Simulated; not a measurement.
## SrSi₂Au: rattling a relaxed structure

The structure comes from a generated guess, relaxed at this level; another structure or a mixture of phases may lie lower.

These are results of DFT PBE, scalar-relativistic, plane waves, PAW, not measurements. Settings: cutoff 420 eV, Γ-centred mesh 12×10×10 on the computed 4-atom cell, Gaussian smearing of 0.10 eV; no spin polarisation.

The cell below (4 atoms, space group Pmmm (No. 47)) is relaxed within its symmetry.

```cif
data_structure
_symmetry_space_group_name_H-M 'P 1'
_symmetry_Int_Tables_number 1
_cell_length_a 4.1930
_cell_length_b 4.7216
_cell_length_c 5.0020
_cell_angle_alpha 90.000
_cell_angle_beta 90.000
_cell_angle_gamma 90.000
_cell_volume 99.03
loop_
_atom_site_label
_atom_site_type_symbol
_atom_site_fract_x
_atom_site_fract_y
_atom_site_fract_z
_atom_site_occupancy
Sr1 Sr 0.00000 0.50000 0.00000 1
Si1 Si 0.50000 0.00000 0.76643 1
Si2 Si 0.50000 0.00000 0.23356 1
Au1 Au 0.00000 0.00000 0.50000 1
```

For the test a repeat of it with 8 atoms (edges 4.19, 4.72, 10.00 Å) was strained at random (σ = 1.5 % a component), the atoms were moved at random (σ = 0.05 Å), and all was relaxed again on a coarse 6×6×2 mesh (in the run’s order of axes) with 0.20 eV smearing, with no symmetry imposed.

Spin–orbit coupling, which can matter for Au, is left out. The cell is a metal run without spin; a magnetic state may lie lower.

**Question.** Is the structure stable against such a distortion?

**Answer.** It returns, within 1 meV/atom of the unmoved cell on that mesh and with the same symmetry when read at 0.1 Å. So it is stable against the distortions that fit this cell and that this random move excites. Modes that don't fit the cell aren't tested.

Wall times, where recorded: PBE single point (8 atoms), 12 s; PBE cell relaxation (2 runs, 4 to 8 atoms), 63 s to 2.5 min each. They ran on one thread of Arm Neoverse V2. Launch command: `dft run input.yaml --threads 1 --pin off --max-ram 3072MiB --backend cpu --events-out ev --progress --plain --runs-dir out`. The times give a sense of scale, and aren't a controlled comparison. The hosts were shared, and the program was a development build.
